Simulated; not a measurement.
**CoCl2, rutile type: one geometry, two states**

An SCF can end in more than one state. Here CoCl2, rutile type, a borrowed structure type, volume estimated, is run from each state found earlier: which lies lowest, and what else changes?

Method: DFT, PBE, with U_eff = 2.25 eV on Co d, plane waves, PAW.

## (1) Geometry

The structure is tetragonal, space group P4_2/mnm (No. 136). The conventional cell has a = 5.674 Å, b = 5.674 Å, c = 3.730 Å, α = 90.00°, β = 90.00°, γ = 90.00°. Co (site symmetry mmm) is surrounded by 6 Cl at 2.44 Å. Cl (site symmetry m2m) is surrounded by 3 Co at 2.44 Å.

Its coordinates follow in the input file.

The states: A, Co1 up, Co2 up (collinear spin); B, Co1 up, Co2 down (collinear spin). Each run reads its own saved solution as saved_state.

## (2) Run from state A

File input.yaml:

```yaml
crystal:
  lattice:
    - [5.67422942, 0.0, 0.0]
    - [0.0, 5.67422942, 0.0]
    - [0.0, 0.0, 3.72996422]
  atoms:
    - { symbol: Co, position: [0.0, 0.0, 0.0], spin: 3.0 }
    - { symbol: Co, position: [0.5, 0.5, 0.5], spin: 3.0 }
    - { symbol: Cl, position: [0.304, 0.304, 0.0] }
    - { symbol: Cl, position: [0.696, 0.696, 0.0] }
    - { symbol: Cl, position: [0.804, 0.196, 0.5] }
    - { symbol: Cl, position: [0.196, 0.804, 0.5] }
kpoints:
  mp_grid: { grid: [4, 4, 6], shift: [0, 0, 0] }
magnetization:
  spin_polarized: true
scf:
  occupations: { method: fermi_dirac, width: 0.0203 }
  lower_state_search: "off"
  max_iter: 200
hamiltonian:
  pseudopotentials: { kind: paw }
  xc: pbe
  hubbard:
    projectors: all-electron-ortho-atomic
    sites: [{ species: Co, l: d, u_eff: 2.25 }]
basis:
  ecutwfc: 420
  fft_grid_basis: typed
output:
  forces: true
  stress: true
  eigenvalues: true
  bader: true
  populations: true
  elf: true
  write_potential: true
  volumetric_format: npy
  dos:
    e_range: [-12, 8]
    de: 0.05
    projected: { site_lists: { Cl: [Cl], Co: [Co] } }
checkpoint:
  read: saved_state
```

The log of the run, cut to the lines that bear on the results:

```text
Warning: checkpoint.read: basis.xc_grid differs: saved 1, current 2 (points along each axis for each point of the dense box; where the key is left out runs that use forces, runs that use the stress, dielectric runs by a finite field, finite-displacement phonons, runs of [...]
Warning: RAYON_NUM_THREADS=1 ignored (pool sized by the plan → 1); use --threads N
Co: projections on atomic orbitals take those of the free atom [Ne] 3s2 3p6 3d7 4s2, of charge +0.00 (hamiltonian.pseudopotentials.projection_atoms); the dataset's partial waves leave at most 1.4e-6 of an orbital's norm unspanned inside its sphere
Cl: projections on atomic orbitals take those of the free atom [Ne] 3s2 3p5, of charge +0.00 (hamiltonian.pseudopotentials.projection_atoms); the dataset's partial waves leave at most 2.1e-7 of an orbital's norm unspanned inside its sphere
[...]
Pseudopotentials: kind: paw
Pseudopotential: Co, paw, valence charge 17, recommended cutoff 420 eV (normal), Co.paw
Pseudopotential: Cl, paw, valence charge 7, recommended cutoff 420 eV (normal), Cl.paw
Functional definition: PBE
[...]
Crystal: 6 atoms, lattice volume = 120.093 Å³
Basis set: ecut = 420 eV, 2361 PW (Γ), exchange–correlation on 80×80×50 points (8 copies of the dense FFT grid, shifted against one another)
Bands: 41, of which v1, the nominal top of the filled ones, is band 31 counted from 1 (30 counted from 0)
Symmetry: 16 space group operations
Space group: P42/mnm (ITA 136), of the structure as read, at distance tolerance 4.9e-5 Å
[...]
Per-site moments (μB) at R_I (Å): [(2.600183707603771, 1.0062813541032647), (2.6001837076037693, 1.006281354103265), (0.13390617511746308, 1.0062813541032647), (0.1339061751174632, 1.0062813541032651), (0.13390617511746264, 1.006281354103265), (0.13390617511746264, 1.006281354103265)]
Free energy (F): -14572.341998 eV
[...]
E sigma→0 (E₀):  -14572.341998 eV
Fermi energy:    6.063667 eV
[...]
--- Forces (eV/Å), atoms counted from 1 ---
  atom   1  Co     0.00000000    -0.00000000     0.00000000
  atom   2  Co     0.00000000     0.00000000     0.00000000
  atom   3  Cl    -0.00042174    -0.00042174     0.00000000
  atom   4  Cl     0.00042174     0.00042174     0.00000000
  atom   5  Cl    -0.00042174     0.00042174     0.00000000
  atom   6  Cl     0.00042174    -0.00042174     0.00000000
[...]
--- Stress (GPa, compression-positive) ---
        2.094762       0.000000       0.000000
        0.000000       2.094762       0.000000
        0.000000       0.000000       1.491460
  P = ⅓ Tr σ = 1.8937 GPa (18.937 kbar)
--- Band table (eV; the first three rows and the last of 48) ---
[...]
Occupation matrices written to <dir>
--- Löwdin populations: 6 sites ---
  site symbol       q [e]    m [muB]
     0     Co     15.9005     2.6188
     1     Co     15.9005     2.6188
     2     Cl      7.4733     0.1875
     3     Cl      7.4733     0.1875
     4     Cl      7.4733     0.1875
     5     Cl      7.4733     0.1875
  spilling = 0.004930 (of n_electrons = 62.000000)
--- Bader charges: 6 sites ---
  site symbol  charge [e]  shift [e]    m [muB]
     0     Co      1.1783     0.0057     2.6506
     1     Co      1.1783     0.0057     2.6506
     2     Cl     -0.5891     0.0028     0.1747
     3     Cl     -0.5891     0.0028     0.1747
     4     Cl     -0.5891     0.0028     0.1747
     5     Cl     -0.5891     0.0028     0.1747
  estimated error of the sums over rays = 5.0e-4 e
```

It took 42 s on 1 thread of an x86-64 CPU, shared host; peak memory 0.58 GiB.

## (3) State A: levels and charges

Counts of states in windows (eV from the Fermi level; tetrahedra), total and projected:

| from | to | total | up | down | Cl p | Co d |
| --- | --- | --- | --- | --- | --- | --- |
| -7.0 | -6.0 | 1.43 | 1.33 | 0.09 | 0.81 | 0.46 |
| -6.0 | -5.0 | 6.82 | 5.21 | 1.63 | 3.04 | 3.39 |
| -5.0 | -4.0 | 5.33 | 3.16 | 2.17 | 3.06 | 2.07 |
| -4.0 | -3.0 | 8.77 | 4.45 | 4.31 | 5.09 | 3.44 |
| -3.0 | -2.0 | 6.94 | 3.48 | 3.46 | 4.69 | 2.10 |
| -2.0 | -1.0 | 8.27 | 3.92 | 4.34 | 5.10 | 3.06 |
| -1.0 | 0.0 | 0.46 | 0.46 | 0.00 | 0.34 | 0.11 |
| 0.0 | 1.0 | 1.15 | 0.00 | 1.15 | 0.06 | 1.08 |
| 1.0 | 2.0 | 3.63 | 0.00 | 3.63 | 0.39 | 3.12 |
| 2.0 | 3.0 | 1.22 | 0.00 | 1.22 | 0.27 | 0.91 |
| 3.0 | 4.0 | 0.05 | 0.05 | 0.00 | 0.00 | 0.00 |

On the mesh the valence top lies at -0.70 eV and the conduction bottom at 0.69 eV on this scale.

Gathered by element (positive charge: electrons given up): Löwdin charges also hold the electrons that the projection spills.

| element | atoms | Bader charge (e) | Bader volume (Å³) | Löwdin charge (e) | Bader moment, size (μB) |
| --- | --- | --- | --- | --- | --- |
| Co | 2 | +1.18 | 11.0 | +1.10 | 2.65 |
| Cl | 4 | -0.59 | 24.5 | -0.47 | 0.17 |

The Löwdin projection spills 0.5 % of the electrons and depends on the orbitals chosen; where it disagrees with Bader's partition, neither is an observable.

Occupation eigenvalues of the Hubbard shells:

| atom | shell | spin | eigenvalues |
| --- | --- | --- | --- |
| Co1 | d | up | 0.99 1.00 1.00 1.00 1.00 |
| Co1 | d | down | 0.06 0.16 0.17 0.99 0.99 |
| Co2 | d | up | 0.99 1.00 1.00 1.00 1.00 |
| Co2 | d | down | 0.06 0.16 0.17 0.99 0.99 |

The main site moments: Co1 up, Co2 up.

## (4) State B: the run

input.yaml: that of step 2 with these lines changed.

```diff
@@ -7,3 +7,3 @@
     - { symbol: Co, position: [0.0, 0.0, 0.0], spin: 3.0 }
-    - { symbol: Co, position: [0.5, 0.5, 0.5], spin: 3.0 }
+    - { symbol: Co, position: [0.5, 0.5, 0.5], spin: -3.0 }
     - { symbol: Cl, position: [0.304, 0.304, 0.0] }
@@ -14,2 +14,16 @@
   mp_grid: { grid: [4, 4, 6], shift: [0, 0, 0] }
+  band_path:
+    path:
+      - [0.0, 0.0, 0.0]
+      - [0.0, 0.5, 0.0]
+      - [0.5, 0.5, 0.0]
+      - [0.0, 0.0, 0.0]
+      - [0.0, 0.0, 0.5]
+      - [0.0, 0.5, 0.5]
+      - [0.5, 0.5, 0.5]
+      - [0.0, 0.0, 0.5]
+      - [0.0, 0.5, 0.0]
+      - [0.0, 0.5, 0.5]
+      - [0.5, 0.5, 0.0]
+    npoints: 6
 magnetization:
```

The log of the run, cut to the lines that bear on the results:

```text
Warning: checkpoint.read: basis.xc_grid differs: saved 1, current 2 (points along each axis for each point of the dense box; where the key is left out runs that use forces, runs that use the stress, dielectric runs by a finite field, finite-displacement phonons, runs of [...]
Warning: RAYON_NUM_THREADS=1 ignored (pool sized by the plan → 1); use --threads N
Co: projections on atomic orbitals take those of the free atom [Ne] 3s2 3p6 3d7 4s2, of charge +0.00 (hamiltonian.pseudopotentials.projection_atoms); the dataset's partial waves leave at most 1.4e-6 of an orbital's norm unspanned inside its sphere
Cl: projections on atomic orbitals take those of the free atom [Ne] 3s2 3p5, of charge +0.00 (hamiltonian.pseudopotentials.projection_atoms); the dataset's partial waves leave at most 2.1e-7 of an orbital's norm unspanned inside its sphere
[...]
Pseudopotentials: kind: paw
Pseudopotential: Co, paw, valence charge 17, recommended cutoff 420 eV (normal), Co.paw
[...]
  atom   4  Cl    -0.00550249    -0.00550249     0.00000000
  atom   5  Cl     0.00550233    -0.00550233     0.00000000
  atom   6  Cl    -0.00550233     0.00550233     0.00000000
[...]
--- Stress (GPa, compression-positive) ---
        1.813864       0.000046       0.000000
        0.000046       1.813864       0.000000
        0.000000       0.000000       0.696524
  P = ⅓ Tr σ = 1.4414 GPa (14.414 kbar)
--- Band table (eV; the first three rows and the last of 56) ---
[...]
Occupation matrices written to <dir>
--- Löwdin populations: 6 sites ---
  site symbol       q [e]    m [muB]
     0     Co     15.9199     2.5706
     1     Co     15.9199    -2.5706
     2     Cl      7.4645    -0.0484
     3     Cl      7.4645    -0.0484
     4     Cl      7.4645     0.0484
     5     Cl      7.4645     0.0484
  spilling = 0.004877 (of n_electrons = 62.000000)
--- Bader charges: 6 sites ---
  site symbol  charge [e]  shift [e]    m [muB]
     0     Co      1.1632     0.0057     2.5843
     1     Co      1.1632     0.0057    -2.5843
     2     Cl     -0.5816     0.0028    -0.0376
     3     Cl     -0.5816     0.0028    -0.0376
     4     Cl     -0.5816     0.0028     0.0376
     5     Cl     -0.5816     0.0028     0.0376
  estimated error of the sums over rays = 4.8e-4 e
```

Wall time 51 s (1 thread of an x86-64 CPU, shared host); peak memory 0.78 GiB.

## (5) State B: levels and charges

States per cell by energy window, from dos.tsv and pdos.tsv (tetrahedra; eV from the Fermi level):

| from | to | total | up | down | Cl p | Co d |
| --- | --- | --- | --- | --- | --- | --- |
| -7.0 | -6.0 | 1.08 | 0.54 | 0.54 | 0.68 | 0.26 |
| -6.0 | -5.0 | 7.26 | 3.63 | 3.63 | 3.31 | 3.54 |
| -5.0 | -4.0 | 5.35 | 2.67 | 2.67 | 3.17 | 1.95 |
| -4.0 | -3.0 | 8.95 | 4.48 | 4.48 | 5.13 | 3.60 |
| -3.0 | -2.0 | 6.45 | 3.22 | 3.23 | 4.34 | 1.97 |
| -2.0 | -1.0 | 8.76 | 4.38 | 4.38 | 5.36 | 3.29 |
| -1.0 | 0.0 | 0.14 | 0.07 | 0.07 | 0.09 | 0.05 |
| 0.0 | 1.0 | 0.68 | 0.34 | 0.34 | 0.03 | 0.64 |
| 1.0 | 2.0 | 5.15 | 2.58 | 2.58 | 0.70 | 4.27 |
| 2.0 | 3.0 | 0.17 | 0.08 | 0.08 | 0.04 | 0.13 |
| 3.0 | 4.0 | 0.03 | 0.02 | 0.02 | 0.00 | 0.00 |
| 4.0 | 5.0 | 0.88 | 0.44 | 0.44 | 0.14 | 0.01 |

On the mesh the valence top lies at -0.86 eV and the conduction bottom at 0.86 eV on this scale.

Gathered by element (positive charge: electrons given up): Löwdin charges also hold the electrons that the projection spills.

| element | atoms | Bader charge (e) | Bader volume (Å³) | Löwdin charge (e) | Bader moment, size (μB) |
| --- | --- | --- | --- | --- | --- |
| Co | 2 | +1.16 | 11.0 | +1.08 | 2.58 |
| Cl | 4 | -0.58 | 24.5 | -0.46 | 0.04 |

The Löwdin projection spills 0.5 % of the electrons and depends on the orbitals chosen; where it disagrees with Bader's partition, neither is an observable.

Eigenvalues of the corrected shells' occupation matrices:

| atom | shell | spin | eigenvalues |
| --- | --- | --- | --- |
| Co1 | d | up | 0.99 0.99 0.99 0.99 1.00 |
| Co1 | d | down | 0.06 0.17 0.18 0.99 0.99 |
| Co2 | d | up | 0.06 0.17 0.18 0.99 0.99 |
| Co2 | d | down | 0.99 0.99 0.99 0.99 1.00 |

The main site moments: Co1 up, Co2 down.

## (6) Comparison

| state | free energy (meV/atom) | largest site moment (μB) | size of the net moment (μB/cell) | gap (eV) | pressure (GPa) | largest force (eV/Å) | SCF cycles |
| --- | --- | --- | --- | --- | --- | --- | --- |
| A | 17.7 | 2.60 | 6.00 | 1.38 | 1.9 | 0.00 | 11 |
| B | 0.0 | 2.54 | 0.00 | 1.72 | 1.4 | 0.01 | 9 |

What this shows: State B lies lowest, 17.7 meV per atom under state A. Gaps that take in a band path and gaps read on the mesh alone aren't sampled alike. Every run converged, so convergence alone does not show that a state is the lowest.

Caveats: gaps of Fe, Co and Ni magnets can come out low on these datasets.
